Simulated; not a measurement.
**Nb, beta-Sn type: geometry optimisation**

The calculation used DFT, revPBE, plane waves (420 eV) with PAW, scalar-relativistic. (PAW data from PBE, frozen cores regenerated.)

k-point mesh 13×13×9, Fermi-Dirac smearing 0.1 eV, no spin polarisation. Cell and atoms relax.

Starting structure:

```yaml
crystal:
  lattice:
    - [-2.5855055049, 2.5855055049, 1.4116860057]
    - [2.5855055049, -2.5855055049, 1.4116860057]
    - [2.5855055049, 2.5855055049, -1.4116860057]
  atoms:
    - { symbol: Nb, position: [0.0, 0.0, 0.0] }
    - { symbol: Nb, position: [0.75, 0.25, 0.5] }
hamiltonian:
  xc: revpbe
  pseudopotentials:
    kind: paw
    paw:
      Nb: "pseudopotentials/Nb.paw"
basis:
  ecutwfc: 420
  fft_grid_basis: typed
kpoints:
  mp_grid: { grid: [13, 13, 9], shift: [0, 0, 0] }
magnetization:
  spin_polarized: false
scf:
  occupations: { method: fermi_dirac, width: 0.1 }
relax:
  max_steps: 60
  f_tol: 0.01
  cell: {}
```

What cell does the relaxation end in?

Fddd with a = 2.774 Å, b = 5.435 Å, c = 9.928 Å; 18.71 Å³ per atom against 18.87 at the start (-0.9 %).

The cell has left the beta-Sn structure type; it ends in Fddd.

How much energy does the relaxation gain?

459.7 meV per atom.

The k-point mesh keeps fewer symmetry operations than the starting structure has, so the cell can leave it.

Run time: the revPBE relaxation behind this (2 atoms in its input) took 2.1 min of wall time on 2 threads (processor not recorded). The program was a development build.
